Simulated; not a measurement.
Is this Nb₃As structure a true minimum?

All numbers below come from DFT PBE, scalar-relativistic, plane waves, PAW. Settings: cutoff 420 eV, Γ-centred mesh 8×8×8 on the computed 8-atom cell, Gaussian smearing of 0.10 eV; no spin polarisation.

The cell below (8 atoms, Pm-3n (No. 223)) is relaxed within its symmetry. It is a trial structure, and others of Nb₃As can lie lower.

```yaml
crystal:
  lattice:
    - [5.14062, 0.00000, 0.00000]
    - [0.00000, 5.14062, 0.00000]
    - [0.00000, 0.00000, 5.14062]
  atoms:
    - { symbol: Nb, position: [0.00000, 0.50000, 0.25000] }
    - { symbol: Nb, position: [0.00000, 0.50000, 0.75000] }
    - { symbol: Nb, position: [0.25000, 0.00000, 0.50000] }
    - { symbol: Nb, position: [0.75000, 0.00000, 0.50000] }
    - { symbol: Nb, position: [0.50000, 0.75000, 0.00000] }
    - { symbol: Nb, position: [0.50000, 0.25000, 0.00000] }
    - { symbol: As, position: [0.00000, 0.00000, 0.00000] }
    - { symbol: As, position: [0.50000, 0.50000, 0.50000] }
```

For the test it was strained at random by about 1.5 %, the atoms were moved at random (σ = 0.10 Å), and all was relaxed without symmetry on a coarse k mesh with 0.1 eV smearing.

The k mesh leaves about 4 meV/atom of noise in metals.

Problem. What happens?

Solution. It returns to Pm-3n (No. 223), within 1 meV/atom of the start's energy. No instability shows in this cell, though one random start can't exclude a very soft mode.

Cost: 3 runs of about 9 core-minutes in all, on Intel Xeon Platinum 8375C (Ice Lake) (shared hosts).